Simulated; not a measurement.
Trial structure of NdAl2S, not yet relaxed:

```xyz
4
Lattice="3.2374 0.0000 0.0000 -1.6187 2.8036 0.0000 0.0000 0.0000 8.6217" Properties=species:S:1:pos:R:3 pbc="T T T"
Nd    0.0000    0.0000    4.3108
Al    1.6187    0.9345    5.8273
Al    1.6187    0.9345    2.7944
S     1.6187    0.9345    0.0000
```

All numbers below come from an electronic-structure code, DFT PBE, scalar-relativistic, plane waves, PAW, and for the lanthanide a 4f-in-core norm-conserving potential. Settings: cutoff 660 eV, Γ-centred mesh 6×6×2 on the computed 4-atom cell, Gaussian smearing of 0.10 eV; no spin polarisation.

Formation energies are uncorrected and refer to the elements' standard structures at the same level.

Question: How far from equilibrium is it?

Answer: The pressure is 35.4 GPa (the mean over three directions, positive in compression), the largest force is 8.55 eV/Å, and the energy is +2.12 eV/atom against the elements. The shortest distance is 2.41 Å.

Question: How much does it gain on relaxing, and where does it end?

Answer: Relaxing gains about 2.2 eV/atom (the start's value is from the coarse mesh, so the gain is rough) in 16 ionic steps and ends at −0.05 eV/atom on the finer mesh. The symmetry stays P-6m2 (No. 187). The volume per atom grows by 34.1 %, from 19.6 to 26.2 Å³. The shortest distance goes from 2.41 Å (Nd–Al) to 2.15 Å (Al–S). Conventional cell: a = 3.622 Å, c = 9.232 Å. Nd is surrounded by 6 Al at 3.24 Å and 6 Nd at 3.62 Å; Al has 1 S at 2.15 Å, 3 Nd at 3.24 Å and 6 Al at 3.62 Å; around S lie 2 Al at 2.15 Å.

The last run used a 12×12×6 mesh (in the run's order of axes) for its 4-atom cell and Gaussian smearing of 0.10 eV. An odd number of valence electrons (the lanthanide is held trivalent, its 4f shell in the core) allows no gap without spin; another valence of the lanthanide, a larger cell or a magnetic state could open one. The cell is a metal run without spin; a magnetic state may lie lower. The reference form of S is held partly by dispersion forces, which this level lacks. The relaxation can't lower the symmetry of the start. Symmetry constrained the relaxation, so the result can be a saddle point. Another cell of NdAl2S relaxed alike, in P4/mmm, lies 0.52 eV/atom lower, so this cell isn't the stable form at this level.

The lanthanide is trivalent by construction, without f bands, f moments or other valences. The reference runs of the other elements, and any phases without the lanthanide, used 420 eV, which shifts energies against them by under 10 meV/atom. The lanthanide's reference is the lowest of its hcp, dhcp and fcc cells.

Wall time of the runs with 4 atoms in the input, where recorded: PBE single point, 8.1 s; PBE cell relaxation (3 runs), 52 s to 1.7 min each. They ran on one thread of Intel Xeon at 2.7 GHz. Launch command: `dft run input.yaml --threads 1 --pin off --max-ram 2560MiB --backend cpu --events-out ev --progress --plain --runs-dir out`. Each time covers all that its run computed. The hosts were shared, so the times are rough. The program was a development build.
